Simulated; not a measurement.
## MgReP$_{3}$: relaxed-ion elastic tensor

Level of theory: DFT PBE, scalar-relativistic, plane waves, PAW. Plane waves to 420 eV; Γ-centred k mesh 6×6×6; Gaussian smearing of 0.10 eV. No spin polarisation.

The cell, relaxed at this level:
```xyz
5
Lattice="2.7474 1.5862 3.5236 -2.7474 1.5862 3.5236 0.0000 -3.1725 3.5236" Properties=species:S:1:pos:R:3 pbc="T T T"
Mg    0.0000    0.0000    1.2276
Re    0.0000    0.0000    4.5760
P    -1.0981    0.6340    6.7720
P     1.0981    0.6340    6.7720
P     0.0000   -1.2680    6.7720
```

The cell was found from a structure generator's guess, not taken from experiment. In a metal, frequencies and elastic constants depend on the k mesh and the smearing, soft modes and shear constants most. Spin–orbit coupling is left out, which matters for heavy elements.

Task: Give the relaxed-ion elastic constants (GPa, Voigt order xx yy zz yz xz xy, on the Cartesian axes of the cell above).

Result:
C11 = 113.4, C12 = 89.1, C13 = 107.5, C14 = 16.3, C22 = 113.4, C23 = 107.5, C24 = -16.3, C33 = 165.1, C44 = 43.2, C55 = 43.2, C56 = 16.3, C66 = 12.2 GPa; the others vanish.

Task: Is the crystal stable against homogeneous strain?

Result: Too close to call: the least eigenvalue is 5.2 GPa, within what the k mesh leaves open in a metal.

Run time: the PBE elastic-constant run behind this (5 atoms in its input) took 8.4 min of wall time on one thread of Arm Neoverse V1, with a peak memory of 0.44 GiB. Command: `dft run input.yaml --threads 1 --pin off --max-ram 2560MiB --backend cpu --events-out ev --progress --plain --runs-dir out`. The host was shared with other jobs. The program was a development build.
